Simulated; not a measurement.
The calculation used an electronic-structure code, DFT PBE, scalar-relativistic, plane waves, PAW. Settings: cutoff 420 eV, Γ-centred meshes spaced at most about 0.3 Å⁻¹, and about 0.25 Å⁻¹ or finer for metals (2π included), Gaussian smearing. No spin polarisation.

These are static total energies at zero pressure.

Two relaxed structures of SiSe4:

A.

Space group Cmmm (No. 65). a = 7.481 Å, b = 8.632 Å, c = 3.383 Å, α = 90.00°, β = 90.00°, γ = 90.00°
```csv
atom,site,symmetry,x,y,z
Si,2a,mmm,0.0000,0.0000,0.0000
Se,4h,2mm,0.7646,0.0000,0.5000
Se,4i,m2m,0.5000,0.7781,0.0000
```

B.

Space group P4/mmm (No. 123). a = 3.925 Å, b = 3.925 Å, c = 11.469 Å, α = 90.00°, β = 90.00°, γ = 90.00°
| atom | site | symmetry | x | y | z |
| --- | --- | --- | --- | --- | --- |
| Si | 1a | 4/mmm | 0.0000 | 0.0000 | 0.0000 |
| Se | 2h | 4mm | 0.5000 | 0.5000 | 0.4043 |
| Se | 2g | 4mm | 0.0000 | 0.0000 | 0.1813 |

Question: Which would you expect to be lower, and how large is the difference?

Answer: A is lower, by 127 meV/atom. A has space group Cmmm (No. 65), 21.8 Å³/atom and no gap on its mesh; B has space group P4/mmm (No. 123), 35.3 Å³/atom and no gap. Counting Se atoms around Si (those within 1.25 times the shortest such distance or 1.15 times the sum of covalent radii, 1.27 where that leaves under three), A has Si 6 and B has Si 2. B holds Se–Se pairs (shortest 2.19 Å); in A the shortest Se–Se distance is 3.23 Å. Even the lower one lies +0.22 eV/atom against the reference forms of the elements (uncorrected), so neither is stable at this level. In A, Si is surrounded by 6 Se at 2.40–2.44 Å; Se on a site of symmetry 2mm has 2 Si at 2.44 Å; Se on a site of symmetry m2m has 1 Si at 2.40 Å. In B, around Si lie 2 Se at 2.08 Å; Se on its first site is surrounded by 1 Se at 2.19 Å; Se on its second site is surrounded by 1 Si at 2.08 Å. Both come from invented guesses.

Weakly bound directions are ill-defined at this level, which has no dispersion term (Cmmm, P4/mmm), and this can change margins and order among such cells. Cells relaxed within their symmetry can be saddle points.
